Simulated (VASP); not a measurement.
Li12YAl3H24 (a cell with a defect): electric field gradients with r2SCAN

The system is Li12YAl3H24 (a cell with a defect).

```
Li Y Al H
1.0
    -4.03559   -2.32995    6.34200
     4.03559   -2.32995    6.34200
     0.00000    4.65989    6.34200
Li Y Al H
12 1 3 24
Direct
  0.17985 0.85270 0.37516
  0.69125 0.37892 0.87398
  0.37516 0.17985 0.85270
  0.87398 0.69125 0.37892
  0.85270 0.37516 0.17985
  0.37892 0.87398 0.69125
  0.32015 0.64730 0.12484
  0.80875 0.12108 0.62602
  0.12484 0.32015 0.64730
  0.62602 0.80875 0.12108
  0.64730 0.12484 0.32015
  0.12108 0.62602 0.80875
  0.25000 0.25000 0.25000
  0.75000 0.75000 0.75000
  0.99730 0.99730 0.99730
  0.50270 0.50270 0.50270
  0.73076 0.56642 0.35809
  0.21495 0.06757 0.85759
  0.35809 0.73076 0.56642
  0.85759 0.21495 0.06757
  0.56642 0.35809 0.73076
  0.06757 0.85759 0.21495
  0.76924 0.93358 0.14191
  0.28505 0.43243 0.64241
  0.14191 0.76924 0.93358
  0.64241 0.28505 0.43243
  0.93358 0.14191 0.76924
  0.43243 0.64241 0.28505
  0.00095 0.14601 0.37319
  0.52620 0.68920 0.87007
  0.37319 0.00095 0.14601
  0.87007 0.52620 0.68920
  0.14601 0.37319 0.00095
  0.68920 0.87007 0.52620
  0.49905 0.35399 0.12681
  0.97380 0.81080 0.62993
  0.12681 0.49905 0.35399
  0.62993 0.97380 0.81080
  0.35399 0.12681 0.49905
  0.81080 0.62993 0.97380
```

```yaml
Program: VASP 6.6.1
Task: electric field gradients
Functional: r2SCAN
Potentials_or_basis: VASP PAW PBE potentials, release 64 (Li_sv, Y_sv, Al, H)
Cutoff: 520 eV
k_mesh: 3 × 3 × 3
Occupations: fermi-dirac, width 0.01 eV
Spin: no spin polarisation
Dipole_correction: no
Further_INCAR_settings: LREAL = Auto; ALGO = Normal; EDIFF = 1e-08; NBANDS = 66
```

| Property | Result |
| --- | --- |
| Largest force | 0.122 eV/Å |
| Band gap on the k mesh | 2.85 eV, indirect (least direct gap 3.08 eV) |

Forces in eV/Å, atoms in the order of the input:
```
Li   0.076  0.008 -0.003
Li   0.029 -0.018  0.013
Li  -0.045  0.062 -0.003
Li   0.001  0.034  0.013
Li  -0.031 -0.070 -0.003
Li  -0.030 -0.016  0.013
Li  -0.076 -0.008  0.003
Li  -0.029  0.018 -0.013
Li   0.045 -0.062  0.003
Li  -0.001 -0.034 -0.013
Li   0.031  0.070  0.003
Li   0.030  0.016 -0.013
Y    0.000  0.000  0.000
Al   0.000  0.000  0.000
Al   0.000  0.000  0.028
Al   0.000  0.000 -0.028
H    0.054  0.083 -0.046
H    0.035  0.067 -0.049
H   -0.099  0.005 -0.046
H   -0.075 -0.003 -0.049
H    0.045 -0.088 -0.046
H    0.040 -0.064 -0.049
H   -0.054 -0.083  0.046
H   -0.035 -0.067  0.049
H    0.099 -0.005  0.046
H    0.075  0.003  0.049
H   -0.045  0.088  0.046
H   -0.040  0.064  0.049
H   -0.033 -0.021  0.046
H   -0.053 -0.082  0.073
H    0.035 -0.018  0.046
H    0.098 -0.005  0.073
H   -0.002  0.039  0.046
H   -0.044  0.087  0.073
H    0.033  0.021 -0.046
H    0.053  0.082 -0.073
H   -0.035  0.018 -0.046
H   -0.098  0.005 -0.073
H    0.002 -0.039 -0.046
H    0.044 -0.087 -0.073
```

Levels at points of the mesh, in eV from the valence-band top:
| k point | band 36 | band 37 | band 38 | band 39 | band 40 | band 41 | band 42 | band 43 | band 44 | band 45 |
| --- | --- | --- | --- | --- | --- | --- | --- | --- | --- | --- |
| (0.00, 0.00, 0.00) | -1.36 | -0.65 | -0.65 | 0.00 | 0.00 | 3.14 | 3.14 | 3.17 | 5.11 | 5.35 |

Electric field gradients, principal values (V/Å²):
```tsv
atom	Vxx	Vyy	Vzz
1 Li	-0.218	-0.551	0.769
2 Li	0.017	0.561	-0.577
3 Li	-0.218	-0.551	0.769
4 Li	0.017	0.561	-0.577
5 Li	-0.218	-0.551	0.769
6 Li	0.017	0.561	-0.577
7 Li	-0.218	-0.551	0.769
8 Li	0.017	0.561	-0.577
9 Li	-0.218	-0.551	0.769
10 Li	0.017	0.561	-0.577
11 Li	-0.218	-0.551	0.769
12 Li	0.017	0.561	-0.577
13 Y	52.841	52.841	-105.682
14 Al	1.728	1.728	-3.456
15 Al	-4.583	-4.583	9.167
16 Al	-4.583	-4.583	9.167
17 H	-2.273	-3.355	5.628
18 H	-3.312	-3.738	7.050
19 H	-2.273	-3.355	5.628
20 H	-3.312	-3.738	7.050
21 H	-2.273	-3.355	5.628
22 H	-3.312	-3.738	7.050
23 H	-2.273	-3.355	5.628
24 H	-3.312	-3.738	7.050
25 H	-2.273	-3.355	5.628
26 H	-3.312	-3.738	7.050
27 H	-2.273	-3.355	5.628
28 H	-3.312	-3.738	7.050
29 H	-1.509	-2.259	3.768
30 H	-1.943	-4.194	6.136
31 H	-1.509	-2.259	3.768
32 H	-1.943	-4.194	6.136
33 H	-1.509	-2.259	3.768
34 H	-1.943	-4.194	6.136
35 H	-1.509	-2.259	3.768
36 H	-1.943	-4.194	6.136
37 H	-1.509	-2.259	3.768
38 H	-1.943	-4.194	6.136
39 H	-1.509	-2.259	3.768
40 H	-1.943	-4.194	6.136
```

Wall time 32 min on 1 thread of Intel(R) Xeon(R) Platinum 8259CL CPU @ 2.50GHz (Skylake/Cascade Lake) (shared host), peak memory 0.62 GiB.

Caveat: the PAW data sets were made with another functional, which shifts forces and pressure a little. r2SCAN opens gaps a little over a GGA but as a rule still falls short of measured ones.
